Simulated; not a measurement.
**ZrS2: a single-point run**

The task is a single-point run on ZrS2. The structure is shown as the input types it. The cell is built on a prototype (CdCl2 type) and needn't be the phase found in nature.

Computed with an electronic-structure code (density functional or hybrid calculation with the settings of its input, plane waves (as first typed), unless a step's input says otherwise).

3 further runs of the same task are left out: 1 for a known fault of the program, 2 that didn't finish.

## 1. The system as given

The structure is trigonal, space group R-3m (No. 166). The conventional cell has a = 3.679 Å, b = 3.679 Å, c = 17.968 Å, α = 90.00°, β = 90.00°, γ = 120.00°. Around Zr (site symmetry -3m) lie 6 S at 2.57 Å. Around S (site symmetry 3m) lie 3 Zr at 2.57 Å.

Coordinates:

```xyz
3
Lattice="1.8395 1.0620 5.9894 -1.8395 1.0620 5.9894 0.0000 -2.1240 5.9894" Properties=species:S:1:pos:R:3 pbc="T T T"
Zr    0.0000    0.0000    0.0000
S     0.0000    0.0000    4.5501
S     0.0000    0.0000   13.4180
```

## 2. The calculation

input.yaml reads:

```yaml
crystal:
  lattice:
    - [1.8394582235, 1.0620117005, 5.9893517699]
    - [-1.8394582235, 1.0620117005, 5.9893517699]
    - [0.0, -2.124023401, 5.9893517699]
  atoms:
    - { symbol: Zr, position: [0.0, 0.0, 0.0] }
    - { symbol: S, position: [0.2532313292, 0.2532313292, 0.2532313292] }
    - { symbol: S, position: [0.7467686708, 0.7467686708, 0.7467686708] }
kpoints:
  mp_grid: { grid: [6, 6, 6] }
hamiltonian:
  xc: pbe
scf:
  occupations: { method: fixed }
  n_extra_bands: 4
  convergence: { dr2_threshold: 1.0 }
  max_iter: 53
output:
  forces: true
  stress: true
  eigenvalues: true
```

The run is started by

```sh
$ dft run input.yaml --threads 4 --pin off --max-ram 3686MiB --backend cpu --events-out ev --progress --plain --runs-dir out
```

**Question.** How will this run end, and is anything wrong with its input?

The run converged and reported no error, with warnings (force scf threshold loose, stress scf threshold loose). Its log warns: «scf.convergence.dr2_threshold = 1e0 eV is looser than this run's default, which is 1e-7 eV or tighter. The error in the forces grows as the threshold's square root ...»

The threshold asked is loose, but the program put off the close and ended at dr2 = 5.9e-8, so little accuracy was lost here.

The test: delete scf.convergence.dr2_threshold (the default then holds).

Time and hardware: of two timed runs behind this (inputs of 3 atoms), the shorter needed 1.1 s of wall time and the longer 1.2 s, on 4 threads (processor not recorded). For example: PBE single point, 1.1 s. The program was a development build.
